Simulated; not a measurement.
## Settings compared: Nb₃Rh

Launch command:

```bash
dft run input.yaml --threads 1 --pin off --max-ram 2560MiB --backend cpu --events-out ev --progress --plain --runs-dir out
```

The input file (plane waves):

```yaml
crystal:
  lattice:
    - [4.949026, 0.0, 0.0]
    - [0.0, 4.949026, 0.0]
    - [0.0, 0.0, 4.949026]
  atoms:
    - { symbol: Nb, position: [0.25, 0.0, 0.5] }
    - { symbol: Nb, position: [0.5, 0.75, 0.0] }
    - { symbol: Nb, position: [0.75, 0.0, 0.5] }
    - { symbol: Nb, position: [0.5, 0.25, 0.0] }
    - { symbol: Nb, position: [0.0, 0.5, 0.75] }
    - { symbol: Nb, position: [0.0, 0.5, 0.25] }
    - { symbol: Rh, position: [0.0, 0.0, 0.0] }
    - { symbol: Rh, position: [0.5, 0.5, 0.5] }
  symmetry: { tolerance: 0.0003 }
kpoints:
  mp_grid: { grid: [4, 4, 4], shift: [0, 0, 0] }
magnetization:
  spin_polarized: false
scf:
  occupations: { method: gaussian, width: 0.0933 }
hamiltonian:
  pseudopotentials: { kind: paw }
  xc: r2scan
basis:
  ecutwfc: 500
output:
  forces: true
  stress: true
  eigenvalues: true
```

Origin of the cell: a known structure type with other elements, at an estimated volume, so it need not be a known compound.

Output of this run (shortened):

```
Pseudopotentials: kind: paw
Pseudopotential: Nb, paw, valence charge 13, recommended cutoff 500 eV (meta_gga), Nb.paw
Pseudopotential: Rh, paw, valence charge 17, recommended cutoff 500 eV (meta_gga), Rh.paw
Functional definition: r2SCAN
  exchange = r2scan_x(k0 = k0, k1 = k1, a1 = a1)
  correlation = r2scan_c
Crystal: 8 atoms, lattice volume = 121.216 Å³
Basis set: ecut = 500 eV, 3071 PW (Γ), exchange–correlation on 160×160×160 points (64 copies of the dense FFT grid, shifted against one another)
Bands: 68, of which v1, the nominal top of the filled ones, is band 56 counted from 1 (55 counted from 0)
Symmetry: 48 space group operations
Space group: Pm-3n (ITA 223), of the structure as read, at distance tolerance 1.5e-3 Å
[… 7 lines left out …]
Initial density: superposition of atomic densities (neutral atoms: chi_scale 0, normalization atom), corrected by the library's trained network
Functional: x = r2scan, c = r2scan; τ floored in thin density (d = 2e-4 eV/Å³)
SCF iter   1: F=—  HF=-40213.630054 eV  Δρ=1.13e-2  dr2=8.57e-2  dr2_τ=1.59e-1  defer=3
SCF iter   2: F=—  HF=-40213.673065 eV  Δρ=6.11e-3  dr2=3.02e-2  dr2_τ=1.35e-3  defer=3
SCF iter   3: F=—  HF=-40213.674080 eV  Δρ=3.47e-3  dr2=1.69e-2  dr2_τ=2.92e-3
SCF iter   4: F=—  HF=-40213.673098 eV  Δρ=7.33e-4  dr2=3.83e-4  dr2_τ=3.39e-5
SCF iter   5: F=—  HF=-40213.673336 eV  Δρ=1.95e-4  dr2=3.76e-5  dr2_τ=3.72e-6
SCF iter   6: F=—  HF=-40213.673350 eV  Δρ=3.77e-5  dr2=1.53e-6  dr2_τ=1.70e-7
SCF iter   7: F=-40213.673350 eV  HF=-40213.673350 eV  Δρ=6.28e-6  dr2=2.92e-8  dr2_τ=2.70e-9
SCF 1 converged in 7 iterations: F = -40213.673350 eV  dr2 = 2.92e-8
SCF converged after 7 iterations
Free energy (F): -40213.673350 eV
Harris-Foulkes:  -40213.673350 eV  (|F-HF|=1.70e-8)
Internal energy: -40213.651116 eV  (E = F + TS)
E sigma→0 (E₀):  -40213.662233 eV
Entropy (-TS):   -0.022234 eV (-2.779 meV/atom)
Fermi energy:    21.658506 eV
--- Per-component energies (eV) ---
  E_band       = -455.608206
  E_kinetic    = 3550.074894
  E_local      = -7146.312929  (includes V_loc(G=0)·N_el)
  E_nonlocal   = 1423.561799
  E_hartree    = 2428.103268
  E_xc         = -1467.668124
  E_vxc        = -2073.300844  (∫ρ·V_xc dr)
  E_paw        = -25750.295613  (= ΣΔE_a)
  E_vpaw       = -1199.548292  (= ΣTr[D̂ρ^β])
  E_aug_tail   = 0.001337  (compensation charges beyond the density's cutoff)
  E_vtau       = 133.712135  (kinetic-family band-sum trace: ∫τ·v_τ [+ j·A + Jᵃ·Aᵃ] dr)
  E_ewald      = -13249.221245
  E_core_change = -1.894503  (= ΣΔE_core)
  E_smearing   = -0.022234  (= −TS)
  Σ components = -40213.673350   (vs F -40213.673350, Δ=0.00e0)
--- Forces (eV/Å), atoms counted from 1 ---
  atom   1  Nb     0.000000    -0.000000     0.000000
[… 2 lines left out …]
  atom   4  Nb    -0.000000    -0.000000     0.000000
  atom   5  Nb     0.000000     0.000000     0.000000
  atom   6  Nb     0.000000     0.000000    -0.000000
  atom   7  Rh     0.000000     0.000000     0.000000
  atom   8  Rh     0.000000    -0.000000     0.000000
  max |Σ_I F_I| component: 3.47e-18 eV/Å
--- Stress (GPa, compression-positive) ---
       30.217894       0.000000       0.000000
        0.000000      30.217894       0.000000
        0.000000       0.000000      30.217894
  P = ⅓ Tr σ = 30.2179 GPa (302.179 kbar)
```

The same input was run again with these changes:

1. `hamiltonian.xc` r2scan → lda; `basis.ecutwfc` 500 → "500 eV"; `accuracy` default → medium
2. `scf.mixing.preconditioner` default → resta; `scf.algorithm` default → direct_min; `scf.initial_density.chi_scale` default → 0.0
3. `scf.convergence.dr2_threshold` default → 1.0e-05; `basis.ecutwfc` 500 → "450 eV"

| run | end | SCF iterations | P (GPa) | max force component (eV/Å) | moment (μB) | ΔE(σ→0) (meV/atom) |
| --- | --- | --- | --- | --- | --- | --- |
| base | converged | 7 | 30.22 | 0.000 | – | 0 |
| 1 | converged | 6 | 18.65 | 0.000 | – | – |
| 2 | converged | 8 | 30.22 | 0.000 | – | 0.00 |
| 3 | converged | 6 | 30.20 | 0.000 | – | 1.46 |

Energies are compared only where functional, datasets, charge and starting cell are the same.

Caveats of the base run: no moments, though an odd count or open d shells may carry them; the given cell is far from equilibrium, with atoms too close or a volume far off; the k mesh is coarse if the cell is a metal.

Run 3: the SCF threshold is loose for forces; the cutoff lies below the datasets' advice.

Time of the base run: 8.8 s of wall time on 1 CPU thread(s) of a shared host, from the program's own first density.
